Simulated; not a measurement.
**ScGaO: from a trial structure to a relaxed crystal**

All numbers below come from an electronic-structure code, DFT PBE, scalar-relativistic, plane waves, PAW. Cutoff 420 eV, Γ-centred k mesh, Gaussian smearing, no spin polarisation in the final step.

ScGaO was placed on the sites of a reported EuBrO cell (P4/nmm, No. 129), with Sc in place of Eu, Ga in place of Br, at a guessed volume.

```
CELL_PARAMETERS angstrom
3.45244 0.00000 0.00000
0.00000 3.45244 0.00000
0.00000 0.00000 7.05180
ATOMIC_POSITIONS crystal
Sc 0.00000 0.50000 0.14500
Sc 0.50000 0.00000 0.85500
Ga 0.00000 0.50000 0.66000
Ga 0.50000 0.00000 0.34000
O 0.00000 0.00000 0.00000
O 0.50000 0.50000 0.00000
```

Cell and atoms relax at zero pressure; the relaxation can't lower the symmetry of the start. After a coarse first stage the cell is made exact in the group found at 0.06 Å.

The zero of energy is the elements' standard structures at the same level (O₂ as a molecule); no fitted shifts are applied.

Task: Which crystal results?

Result: It keeps P4/nmm (No. 129), but not the shape of the type it started on. Conventional cell: a = 3.691 Å, c = 7.135 Å. Sc has 4 O at 2.08 Å; around Ga lie 4 Ga at 2.77 Å and 1 Sc at 3.07 Å (next Sc at 3.38 Å); O is coordinated by 4 Sc at 2.08 Å and 4 O at 2.61 Å.

```xyz
6
Lattice="3.6907 0.0000 0.0000 0.0000 3.6907 0.0000 0.0000 0.0000 7.1346" Properties=species:S:1:pos:R:3 pbc="T T T"
Sc    0.0000    1.8454    0.9570
Sc    1.8454    0.0000    6.1776
Ga    0.0000    1.8454    4.0307
Ga    1.8454    0.0000    3.1039
O     0.0000    0.0000    0.0000
O     1.8454    1.8454    0.0000
```

Task: What are its volume, energy, density and gap?

Result: The volume per atom is 16.20 Å³. The density is 4.47 g/cm³ and the energy over the elements is -2.04 eV/atom. The gap on the 10×10×6 mesh is 0 eV (a metal).

The final run used a 10×10×6 mesh on its 6-atom cell and 0.10 eV smearing. For metals, differences of a few meV/atom aren't resolved. Symmetry constrained the relaxation, so the result can be a saddle point. The steps took about 60 core-seconds in all.

Cost: 3 runs of about 0.93 core-minutes in all, on AMD EPYC 9R45 (Zen 5) (shared hosts).